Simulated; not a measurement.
# H-SiSi-Cl chair bilayer (like faces together) in a perpendicular field, part 3 of 4

Wanted: the out-of-plane response of the H-SiSi-Cl chair bilayer (like faces together). A positive field points along +c.

Plane-wave DFT, RPBE-D3(BJ), built-in PAW (the session's first sound run).

So far. Step 6 (Atoms held, field 0.5 V/Å): The dipole is 0.317 e·Å, 0.314 e·Å from its value without field, and the gap 1.155 eV. Step 7 (Single point, field -0.3 V/Å): The dipole is -0.185 e·Å, -0.188 e·Å from its value without field, and the gap 1.264 eV.

**8. Response, atoms held**

This step: plane-wave DFT, RPBE-D3(BJ), built-in PAW; response to a field along the normal, atoms held.

The dipoles give the slope, and the difference of two potentials shows where the field is screened.

This step gave:

```
equivalent conductor thickness p/(ε₀AE) : 8.961 Å
distance between the outer atoms        : 8.923 Å
```

The dipole of the cell by applied field:

```
applied field (V/Å)  dipole of the cell (e·Å)
             -0.300                    -0.185
             -0.100                   -0.0597
              0.000                   0.00305
              0.100                    0.0658
              0.500                     0.317
```

Local field over the applied field, running mean. From the potentials at -0.1 and 0.1 V/Å; running mean over 2.5 Å. The local field over applied field by z:

```
z (Å)  local field over applied field
  4.5                           1.000
  5.0                           0.999
  5.5                           0.997
  6.0                           0.990
  6.5                           0.966
  7.0                           0.899
  7.5                           0.766
  8.0                           0.601
  8.5                           0.439
  9.0                           0.308
  9.5                           0.230
 10.0                           0.182
 10.5                           0.142
 11.0                           0.135
 11.5                           0.142
 12.0                           0.140
 12.5                           0.173
 13.0                           0.231
 13.5                           0.257
 14.0                           0.225
 14.5                           0.167
 15.0                           0.142
 15.5                           0.146
 16.0                           0.138
 16.5                           0.149
 17.0                           0.189
 17.5                           0.240
 18.0                           0.327
 18.5                           0.464
 19.0                           0.627
 19.5                           0.791
 20.0                           0.913
 20.5                           0.972
 21.0                           0.992
 21.5                           0.998
 22.0                           0.999
 22.5                           1.000
```

Electrons, planar mean, per unit field. Induced electron density against z:

```
z (Å)  induced electron density (e/Å³ per V/Å)
  4.5                                   4.9e-7
  5.0                                   2.2e-6
  5.5                                   9.0e-6
  6.0                                   3.6e-5
  6.5                                   1.4e-4
  7.0                                   4.7e-4
  7.5                                  0.00142
  8.0                                  0.00342
  8.5                                  0.00347
  9.0                                   3.2e-4
  9.5                                  -1.1e-4
 10.0                                 -0.00135
 10.5                                   5.8e-4
 11.0                                  0.00301
 11.5                                  -4.0e-4
 12.0                                 -0.00267
 12.5                                  -4.3e-4
 13.0                                   2.2e-4
 13.5                                   1.0e-4
 14.0                                  -2.6e-4
 14.5                                   5.7e-4
 15.0                                  0.00263
 15.5                                  -1.8e-4
 16.0                                 -0.00302
 16.5                                  -1.0e-4
 17.0                                  0.00126
 17.5                                   1.8e-5
 18.0                                  -8.2e-4
 18.5                                 -0.00376
 19.0                                 -0.00309
 19.5                                 -0.00121
 20.0                                  -3.9e-4
 20.5                                  -1.1e-4
 21.0                                  -3.0e-5
 21.5                                  -7.3e-6
 22.0                                  -1.7e-6
 22.5                                  -4.1e-7
```

The smaller of the gaps on the path and on the k-mesh, counted as 0 under 0.03 eV. Table of gap by applied field:

| applied field (V/Å) | gap (eV) |
| --- | --- |
| -0.300 | 1.26 |
| -0.100 | 1.34 |
| 0.000 | 1.36 |
| 0.100 | 1.35 |
| 0.500 | 1.15 |

By hand: between -0.1 and 0.1 V/Å the dipole changes by 0.1254 e·Å, a slope of 0.6272 e·Å²/V. A perfect conductor of thickness t has p = ε₀AEt, so t = 180.95 × 0.6272 / 12.665 = 8.96 Å (e/ε₀ = 180.95 V·Å, A in Å²).

The induced dipole is that of a conductor 8.96 Å thick.

**9. Same geometry, cutoff 420 eV, functional LDA**

This step: plane-wave DFT, LDA, built-in PAW.

The geometry is kept and the functional is LDA; other changes against the main runs: SCF threshold 1.0e-10 → 1.0e-09 eV, k-mesh 18×18×1 → 6×6×1 and no dispersion term, which doesn't act on the electrons.

Input file input.yaml:

```yaml
crystal:
  lattice:
    - [3.82413155, 0.0, 0.0]
    - [-1.912065775, 3.3117950697, 0.0]
    - [0.0, 0.0, 26.9229453876]
  atoms:
    - { symbol: Cl, position: [0.6666666667, 0.3333333333, 0.3342873475] }
    - { symbol: Si, position: [0.6666666667, 0.3333333333, 0.4109746418] }
    - { symbol: Si, position: [0.3333333333, 0.6666666667, 0.437611277] }
    - { symbol: H, position: [0.3333333333, 0.6666666667, 0.4929067637] }
    - { symbol: Cl, position: [0.0, 0.0, 0.6657126525] }
    - { symbol: Si, position: [0.0, 0.0, 0.5890394027] }
    - { symbol: Si, position: [0.6666666667, 0.3333333333, 0.5625184601] }
    - { symbol: H, position: [0.6666666667, 0.3333333333, 0.5072638026] }
kpoints:
  mp_grid: { grid: [6, 6, 1] }
hamiltonian:
  xc: lda
scf:
  occupations: { method: fermi_dirac, width: 0.05 }
  convergence: { dr2_threshold: 1.0e-09 }
efield:
  axis: 3
  dipole_correction: true
  ramp_position: 0.97
  ramp_width: 0.06
  amplitude: 0.1
output:
  write_potential: true
  write_density: true
  volumetric_format: npy
```

Run with:

```bash
> dft run input.yaml --threads 4 --pin off --max-ram 6144MiB --backend cpu --events-out ev --progress --plain --runs-dir out
```

Numbers of over 12 decimals in the logs are rounded to 6 here.

What it wrote:

```text
[...]
Crystal: 8 atoms, lattice volume = 340.972 Å³
Basis set: ecut = 420 eV, 6677 PW (Γ)
Bands: 24, of which v1, the nominal top of the filled ones, is band 16 counted from 1 (15 counted from 0)
Symmetry: 6 space group operations
[...]
k-points: 7 of 36 (time reversal used)
[...]
SCF iter   1: F=—  HF=-4557.109566 eV  |F-HF|=—  |Δ(HF+E_count)|=         —  Δρ=3.37e-2  dr2=3.45e0  ethr=3.10e-3  p=0.073 e·Å  D=3.90e-2 V/Å  ΔV_dip=-1.05 eV  dr2_dipole=5.72e-4  V_vac-E_F(+/−)=7.28/5.88 eV  ⟨swp⟩=9.9  Hψ=1157  notcnv=0  defer=2
[...]
SCF iter  12: F=-4555.957859 eV  HF=-4555.957859 eV  |F-HF|=7.64e-11  |Δ(HF+E_count)|=   3.56e-9  Δρ=6.26e-7  dr2=8.06e-10  ethr=3.13e-12  p=0.065 e·Å  D=3.46e-2 V/Å  ΔV_dip=-0.93 eV  dr2_dipole=1.06e-13  V_vac-E_F(+/−)=6.22/4.70 eV  ⟨swp⟩=12.3  Hψ=756  notcnv=0
SCF 1 converged in 12 iterations: F = -4555.957859 eV  dr2 = 8.06e-10
[...]
SCF converged after 12 iterations
Free energy (F): -4555.957859 eV
[...]
Internal energy: -4555.957859 eV  (E = F + TS)
E sigma→0 (E₀):  -4555.957859 eV
Entropy (-TS):   -0.000001 eV (-0.000 meV/atom)
Fermi energy:    -1.326332 eV
Dipole field:    D = 0.034552 V/Å  (p = 0.065108 e·Å, saw-weighted, corrected)
Work function:   not extracted (applied field tilts the vacuum); planar V_es + V_field profile in the machine report
[...]
--- Band table (eV; the first three rows and the last of 7) ---
  k-point 0: bands = [... 12 lower, -2.0614, -2.0614, -1.9329, -1.9329, -0.7579, 0.1389, 1.5922, 1.5922, ... 4 higher]
  k-point 1: bands = [... 12 lower, -3.4318, -3.0101, -2.5144, -2.3348, -0.1490, 0.6865, 1.2683, 1.9694, ... 4 higher]
  k-point 2: bands = [... 12 lower, -4.5773, -3.8460, -3.0588, -2.8588, -0.2459, 0.0900, 0.7197, 2.1883, ... 4 higher]
  k-point 6: bands = [... 12 lower, -4.6169, -4.4991, -4.1709, -3.9801, 0.7615, 1.4580, 2.0822, 2.8143, ... 4 higher]
```

The job ended after 2.6 s (4 threads of Arm Neoverse V1, shared host; peak memory 0.5 GiB).

This step gave:

| Quantity | Value |
| --- | --- |
| dipole along the normal | 0.06511 e·Å |

The dipole is 0.0651 e·Å.

**10. Same geometry, cutoff 420 eV, functional LDA (run 2)**

The same run in the opposite field.

input.yaml: that of step 9 with these lines changed.

```diff
@@ -26,3 +26,3 @@
   ramp_width: 0.06
-  amplitude: 0.1
+  amplitude: -0.1
 output:
```

What it wrote:

```text
[...]
Crystal: 8 atoms, lattice volume = 340.972 Å³
Basis set: ecut = 420 eV, 6677 PW (Γ)
Bands: 24, of which v1, the nominal top of the filled ones, is band 16 counted from 1 (15 counted from 0)
Symmetry: 6 space group operations
[...]
k-points: 7 of 36 (time reversal used)
[...]
k-point 0: bands = [... 12 lower, -2.0561, -2.0561, -1.9381, -1.9381, -0.7507, 0.1231, 1.5736, 1.5736, ... 4 higher]
  k-point 1: bands = [... 12 lower, -3.4576, -2.9927, -2.5138, -2.3351, -0.1417, 0.6743, 1.2833, 1.9553, ... 4 higher]
  k-point 2: bands = [... 12 lower, -4.5915, -3.8367, -3.0606, -2.8565, -0.2370, 0.0837, 0.7218, 2.1581, ... 4 higher]
  k-point 6: bands = [... 12 lower, -4.6233, -4.3838, -4.2563, -3.9752, 0.7341, 1.5022, 2.0670, 2.8255, ... 4 higher]
[key lines of the parts left out:]
SCF converged after 13 iterations
Free energy (F): -4555.957519 eV
Fermi energy:    -1.324912 eV
Dipole field:    D = -0.032742 V/Å  (p = -0.061697 e·Å, saw-weighted, corrected)
```

It took 2.7 s on 4 threads; peak memory 0.5 GiB.

The dipole is -0.0617 e·Å.

**11. Response at this level**

This step: plane-wave DFT, LDA, built-in PAW; response to a field along the normal, atoms held.

The two signs of the field give the slope at this level.

This step gave:

* equivalent conductor thickness p/(ε₀AE): 9.059 Å

The induced dipole is that of a conductor 9.06 Å thick.

**12. Same geometry, cutoff 420 eV, functional PBE**

This step: plane-wave DFT, PBE, built-in PAW.

The geometry is kept and the functional is PBE; other changes against the main runs: SCF threshold 1.0e-10 → 1.0e-09 eV, k-mesh 18×18×1 → 6×6×1 and no dispersion term, which doesn't act on the electrons.

input.yaml: that of step 10 with these lines changed.

```diff
@@ -17,3 +17,3 @@
 hamiltonian:
-  xc: lda
+  xc: pbe
 scf:
@@ -26,3 +26,3 @@
   ramp_width: 0.06
-  amplitude: -0.1
+  amplitude: 0.1
 output:
```

What it wrote:

```text
[...]
Crystal: 8 atoms, lattice volume = 340.972 Å³
Basis set: ecut = 420 eV, 6677 PW (Γ)
Bands: 24, of which v1, the nominal top of the filled ones, is band 16 counted from 1 (15 counted from 0)
Symmetry: 6 space group operations
[...]
k-points: 7 of 36 (time reversal used)
[...]
k-point 0: bands = [... 12 lower, -1.8935, -1.8935, -1.7750, -1.7750, -0.4898, 0.4159, 1.8136, 1.8136, ... 4 higher]
  k-point 1: bands = [... 12 lower, -3.2527, -2.8609, -2.3450, -2.1768, 0.1031, 0.9383, 1.5298, 2.2122, ... 4 higher]
  k-point 2: bands = [... 12 lower, -4.3832, -3.7099, -2.8881, -2.7006, 0.0332, 0.3588, 1.0327, 2.4611, ... 4 higher]
  k-point 6: bands = [... 12 lower, -4.4163, -4.2932, -4.0149, -3.8242, 1.1427, 1.7433, 2.4030, 3.1224, ... 4 higher]
[key lines of the parts left out:]
SCF converged after 13 iterations
Free energy (F): -4736.138828 eV
Fermi energy:    -1.112881 eV
Dipole field:    D = 0.034788 V/Å  (p = 0.065552 e·Å, saw-weighted, corrected)
```

Wall time 2.8 s (4 threads); peak memory 0.52 GiB; 10 s of CPU time.

The dipole is 0.0656 e·Å.

**13. Same geometry, cutoff 420 eV, functional PBE (run 2)**

The same run in the opposite field.

input.yaml: that of step 12 with these lines changed.

```diff
@@ -26,3 +26,3 @@
   ramp_width: 0.06
-  amplitude: 0.1
+  amplitude: -0.1
 output:
```

What it wrote:

```text
[...]
Crystal: 8 atoms, lattice volume = 340.972 Å³
Basis set: ecut = 420 eV, 6677 PW (Γ)
Bands: 24, of which v1, the nominal top of the filled ones, is band 16 counted from 1 (15 counted from 0)
Symmetry: 6 space group operations
[...]
k-points: 7 of 36 (time reversal used)
[...]
k-point 0: bands = [... 12 lower, -1.8977, -1.8977, -1.7708, -1.7708, -0.4842, 0.4014, 1.7917, 1.7917, ... 4 higher]
  k-point 1: bands = [... 12 lower, -3.2821, -2.8394, -2.3509, -2.1706, 0.1091, 0.9264, 1.5449, 2.1983, ... 4 higher]
  k-point 2: bands = [... 12 lower, -4.3990, -3.6981, -2.8961, -2.6921, 0.0388, 0.3550, 1.0353, 2.4292, ... 4 higher]
  k-point 6: bands = [... 12 lower, -4.4206, -4.1724, -4.1068, -3.8202, 1.1099, 1.7896, 2.3891, 3.1377, ... 4 higher]
[key lines of the parts left out:]
SCF converged after 13 iterations
Free energy (F): -4736.138302 eV
Fermi energy:    -1.108304 eV
Dipole field:    D = -0.031995 V/Å  (p = -0.060290 e·Å, saw-weighted, corrected)
```

It took 2.9 s on 4 threads; peak memory 0.52 GiB.

The dipole is -0.0603 e·Å.

**14. Response at this level**

This step: plane-wave DFT, PBE, built-in PAW; response to a field along the normal, atoms held.

The induced dipole is that of a conductor 8.99 Å thick.

**15. Same geometry, cutoff 500 eV, functional r2SCAN**

This step: plane-wave DFT, r2SCAN, built-in PAW.

The geometry is kept and the functional is r2SCAN; other changes against the main runs: SCF threshold 1.0e-10 → 1.0e-09 eV, cutoff 420 → 500, k-mesh 18×18×1 → 6×6×1 and no dispersion term, which doesn't act on the electrons.

input.yaml: that of step 13 with these lines changed.

```diff
@@ -17,3 +17,3 @@
 hamiltonian:
-  xc: pbe
+  xc: r2scan
 scf:
@@ -26,3 +26,3 @@
   ramp_width: 0.06
-  amplitude: -0.1
+  amplitude: 0.1
 output:
```

What it wrote:

```text
[...]
Crystal: 8 atoms, lattice volume = 340.972 Å³
Basis set: ecut = 500 eV, 8529 PW (Γ), exchange–correlation on 120×120×800 points (64 copies of the dense FFT grid, shifted against one another)
Bands: 24, of which v1, the nominal top of the filled ones, is band 16 counted from 1 (15 counted from 0)
Symmetry: 6 space group operations
[...]
k-point 0: bands = [... 12 lower, -2.1025, -2.1025, -1.9775, -1.9775, -0.4485, 0.5238, 1.8768, 1.8768, ... 4 higher]
  k-point 1: bands = [... 12 lower, -3.5117, -3.1297, -2.5819, -2.4063, 0.1476, 1.0151, 1.6501, 2.3651, ... 4 higher]
  k-point 2: bands = [... 12 lower, -4.7348, -4.0354, -3.1633, -2.9672, 0.0648, 0.4327, 1.1648, 2.6810, ... 4 higher]
  k-point 6: bands = [... 12 lower, -4.7707, -4.6484, -4.3570, -4.1622, 1.2165, 1.9424, 2.5977, 3.3361, ... 4 higher]
[key lines of the parts left out:]
SCF converged after 11 iterations
Free energy (F): -4757.860073 eV
Fermi energy:    -1.193767 eV
Dipole field:    D = 0.034196 V/Å  (p = 0.064436 e·Å, saw-weighted, corrected)
```

The job ended after 7.5 s (4 threads; peak memory 1.1 GiB).

The dipole is 0.0644 e·Å.

**16. Same geometry, cutoff 500 eV, functional r2SCAN (run 2)**

The same run in the opposite field.

input.yaml: that of step 15 with these lines changed.

```diff
@@ -26,3 +26,3 @@
   ramp_width: 0.06
-  amplitude: 0.1
+  amplitude: -0.1
 output:
```

What it wrote:

```text
[...]
Crystal: 8 atoms, lattice volume = 340.972 Å³
Basis set: ecut = 500 eV, 8529 PW (Γ), exchange–correlation on 120×120×800 points (64 copies of the dense FFT grid, shifted against one another)
Bands: 24, of which v1, the nominal top of the filled ones, is band 16 counted from 1 (15 counted from 0)
Symmetry: 6 space group operations
[...]
k-point 0: bands = [... 12 lower, -2.1053, -2.1053, -1.9747, -1.9747, -0.4437, 0.5105, 1.8587, 1.8587, ... 4 higher]
  k-point 1: bands = [... 12 lower, -3.5436, -3.1059, -2.5863, -2.4017, 0.1537, 1.0032, 1.6664, 2.3503, ... 4 higher]
  k-point 2: bands = [... 12 lower, -4.7519, -4.0231, -3.1694, -2.9606, 0.0726, 0.4255, 1.1683, 2.6490, ... 4 higher]
  k-point 6: bands = [... 12 lower, -4.7724, -4.5200, -4.4554, -4.1606, 1.1852, 1.9900, 2.5841, 3.3504, ... 4 higher]
[key lines of the parts left out:]
SCF converged after 11 iterations
Free energy (F): -4757.859584 eV
Fermi energy:    -1.190177 eV
Dipole field:    D = -0.031609 V/Å  (p = -0.059562 e·Å, saw-weighted, corrected)
```

Wall time 7.5 s (4 threads); peak memory 1.1 GiB.

The dipole is -0.0596 e·Å.

**17. Response at this level**

This step: plane-wave DFT, r2SCAN, built-in PAW; response to a field along the normal, atoms held.

The induced dipole is that of a conductor 8.86 Å thick.

**18. Same geometry, cutoff 420 eV, functional HSE06**

This step: plane-wave DFT, HSE06, built-in PAW.

The geometry is kept and the functional is HSE06; other changes against the main runs: SCF threshold 1.0e-10 → 1.0e-09 eV, k-mesh 18×18×1 → 6×6×1 and no dispersion term, which doesn't act on the electrons.

input.yaml: that of step 16 with these lines changed.

```diff
@@ -17,3 +17,3 @@
 hamiltonian:
-  xc: r2scan
+  xc: hse06
 scf:
@@ -26,3 +26,3 @@
   ramp_width: 0.06
-  amplitude: -0.1
+  amplitude: 0.1
 output:
```

What it wrote:

```text
[...]
Crystal: 8 atoms, lattice volume = 340.972 Å³
Basis set: ecut = 420 eV, 6677 PW (Γ)
Bands: 24, of which v1, the nominal top of the filled ones, is band 16 counted from 1 (15 counted from 0)
Symmetry: 6 space group operations
[...]
k-points: 7 of 36 (time reversal used)
[...]
k-point 1: bands = [... 12 lower, -3.9685, -3.5433, -2.9555, -2.7769, 0.3504, 1.2262, 1.8527, 2.6058, ... 1 higher]
  k-point 2: bands = [... 12 lower, -5.3425, -4.5431, -3.5855, -3.3822, 0.2391, 0.5875, 1.3729, 2.9375, ... 1 higher]
  k-point 6: bands = [... 12 lower, -5.3851, -5.2071, -4.9228, -4.6894, 1.4379, 2.1838, 2.7874, 3.6104, ... 1 higher]
  guard bands above this table: 3 of the run's 24 bands. The solve was not asked for them (output.publish_guard_bands: true or output.eigenvalues: true publishes all)
[key lines of the parts left out:]
Free energy (F): -4739.559496 eV
Fermi energy:    -1.276930 eV
Dipole field:    D = 0.034255 V/Å  (p = 0.064548 e·Å, saw-weighted, corrected)
```

Run time: 44 s. Hardware: 4 threads; peak memory 3.6 GiB; 2.8 min of CPU time.

The dipole is 0.0645 e·Å.

**19. Same geometry, cutoff 420 eV, functional HSE06 (run 2)**

The same run in the opposite field.

input.yaml: that of step 18 with these lines changed.

```diff
@@ -26,3 +26,3 @@
   ramp_width: 0.06
-  amplitude: 0.1
+  amplitude: -0.1
 output:
```

What it wrote:

```text
[...]
Crystal: 8 atoms, lattice volume = 340.972 Å³
Basis set: ecut = 420 eV, 6677 PW (Γ)
Bands: 24, of which v1, the nominal top of the filled ones, is band 16 counted from 1 (15 counted from 0)
Symmetry: 6 space group operations
[...]
k-points: 7 of 36 (time reversal used)
[...]
--- Band table (eV; the first three rows and the last of 7) ---
  k-point 0: bands = [... 12 lower, -2.4648, -2.4648, -2.3258, -2.3258, -0.2535, 0.6963, 2.1268, 2.1268, ... 1 higher]
  k-point 1: bands = [... 12 lower, -4.0013, -3.5188, -2.9633, -2.7689, 0.3564, 1.2138, 1.8684, 2.5903, ... 1 higher]
  k-point 2: bands = [... 12 lower, -5.3592, -4.5312, -3.5948, -3.3723, 0.2457, 0.5821, 1.3759, 2.9008, ... 1 higher]
  k-point 6: bands = [... 12 lower, -5.3812, -5.0792, -5.0155, -4.6928, 1.4088, 2.2317, 2.7699, 3.6221, ... 1 higher]
[...]
[key lines of the parts left out:]
Free energy (F): -4739.558927 eV
Fermi energy:    -1.270956 eV
Dipole field:    D = -0.031234 V/Å  (p = -0.058855 e·Å, saw-weighted, corrected)
```

Elapsed: 44 s, on 4 threads; peak memory 3.6 GiB; 2.8 min of CPU time.

The dipole is -0.0589 e·Å.

**20. Comparing the runs**

Times are for 4 threads of Arm Neoverse V1, shared host. The runs compared:

| no. | functional | field | dipole along the normal (e·Å) | time | memory (GiB) |
| --- | --- | --- | --- | --- | --- |
| 1 | lda | 0.1 V/Å | 0.06511 | 2.6 s | 0.5 |
| 2 | lda | -0.1 V/Å | -0.06170 | 2.7 s | 0.5 |
| 3 | pbe | 0.1 V/Å | 0.06555 | 2.8 s | 0.52 |
| 4 | pbe | -0.1 V/Å | -0.06029 | 2.9 s | 0.52 |
| 5 | r2scan | 0.1 V/Å | 0.06444 | 7.5 s | 1.1 |
| 6 | r2scan | -0.1 V/Å | -0.05956 | 7.5 s | 1.1 |
| 7 | hse06 | 0.1 V/Å | 0.06455 | 44 s | 3.6 |
| 8 | hse06 | -0.1 V/Å | -0.05886 | 44 s | 3.6 |

**21. Response at this level**

This step: plane-wave DFT, HSE06, built-in PAW; response to a field along the normal, atoms held.

The induced dipole is that of a conductor 8.82 Å thick.

(Part 3 of 4 ends here.)

[Logs are printed without paths, hosts, clocks, repeated set-up lines and the standing remarks that a program may print on its own settings, such as how far it seeks lower states.]

[Hosts, paths, dates, database ids (printed as entryN), source tags and the programs' standing remarks are cut or masked in the printed files.]

[Maps of the electrostatic potential energy from the program leave out the sawtooth potential of an applied field or a dipole correction, so their vacuum need not be flat; planar profiles and work functions include it.]
